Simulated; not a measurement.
All numbers below come from DFT PBE, scalar-relativistic, plane waves, PAW. Cutoff 420 eV, Γ-centred meshes of about 0.25 Å⁻¹ or finer for metals and 0.3 Å⁻¹ for insulators (2π included), Gaussian smearing. No spin polarisation.

These are static total energies at zero pressure.

Compare these two cells of Sn₅Ge₂Se, each relaxed at this level.

A.

```
Sn Ge Se
1.0
    -4.10431    4.10431    5.99427
     4.10431   -4.10431    5.99427
     4.10431    4.10431   -5.99427
Sn Ge Se
10 4 2
Direct
  0.00000 0.00000 0.00000
  0.50000 0.50000 0.00000
  0.29605 0.50119 0.50000
  0.50119 0.00119 0.20514
  0.00119 0.79605 0.50000
  0.49881 0.99881 0.79485
  0.70395 0.49881 0.50000
  0.99881 0.20395 0.50000
  0.20395 0.70395 0.20514
  0.79605 0.29605 0.79485
  0.14924 0.64924 0.79848
  0.85076 0.35076 0.20152
  0.64924 0.85076 0.50000
  0.35076 0.14924 0.50000
  0.75000 0.75000 0.00000
  0.25000 0.25000 0.00000
```

B.

```
Sn Ge Se
1.0
     2.08338    1.20284   14.06562
    -2.08338    1.20284   14.06562
     0.00000   -2.40568   14.06562
Sn Ge Se
5 2 1
Direct
  0.37637 0.37637 0.37637
  0.11773 0.11773 0.11773
  0.88227 0.88227 0.88227
  0.50000 0.50000 0.50000
  0.62363 0.62363 0.62363
  0.75053 0.75053 0.75053
  0.24947 0.24947 0.24947
  0.00000 0.00000 0.00000
```

**Question.** Which form is favoured at zero pressure, and by what margin per atom?

**Answer.** B is lower, by 40 meV/atom. A has space group I4/mcm (No. 140), 25.2 Å³/atom and no gap on its mesh; B has space group R-3m (No. 166), 26.4 Å³/atom and no gap. Counting Ge or Se atoms around Sn (for each partner element, those within 1.25 times its shortest distance or 1.15 times the sum of covalent radii, where it is the nearest in units of that sum or under 1.3; the shortest distance is added where it exceeds 1.18 times the sum of covalent radii; a slash parts the counts of unlike sites), A has Sn 5/6 and B has Sn 3/6/6 from 4.2 Å. The lower one is the more open, so pressure narrows the difference. Both come from trial cells of a structure search.

Cells relaxed within their symmetry can be saddle points.

Cost: of two of the runs behind this (PBE cell relaxation; inputs of 8 to 16 atoms), the shorter took 12 min of wall time and the longer 13 min, on one thread of Intel Xeon 6975P-C (Granite Rapids). Launch command: `dft run input.yaml --threads 1 --pin off --max-ram 2560MiB --backend cpu --events-out ev --progress --plain --runs-dir out`. The hosts were shared, so the times are rough. The program was a development build.
